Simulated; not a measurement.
Al3BSb4, ordered on the zincblende lattice with 8 atoms a cell, 8 atoms and 72 valence electrons in a cell of about 214 Å³, was run 6 times in a plane-wave code, each time on 4 threads of Intel(R) Xeon(R) Platinum 8488C (Sapphire Rapids) (shared host).

| run | k mesh | irreducible k | cutoff (eV) | plane waves | bands | SCF iterations | wall time | peak host memory (GiB) |
| --- | --- | --- | --- | --- | --- | --- | --- | --- |
| relaxation, PBE | 6×6×6 | 32 | 420 | 4247 | 44 | 62 | 44 s | 0.71 |
| relaxation, r2SCAN | 6×6×6 | 32 | 500 | 5421 | 44 | 53 | 73 s | 1.1 |
| bands, PBE | 8×8×8 | 65 | 420 | 4175 | 42 | 10 | 17 s | 0.83 |
| single point, r2SCAN | 8×8×8 | 65 | 500 | 5421 | 42 | 11 | 30 s | 1.3 |
| single point, HSE06 | 4×4×4 | 13 | 420 | 4175 | 42 | 29 | 4 min | 4.3 |
| single point, PBE+SOC | 8×8×8 | 65 | 420 | 4175 | 84 | 13 | 110 s | 2.9 |

The slowest run (single point, HSE06) took about 14 times as long as the quickest (bands, PBE).

Only the levels marked +SOC include spin-orbit coupling.

Small gaps with spin-orbit coupling can be splittings of inverted bands, not the fundamental gap; semilocal functionals often invert bands that the real crystal keeps in order.
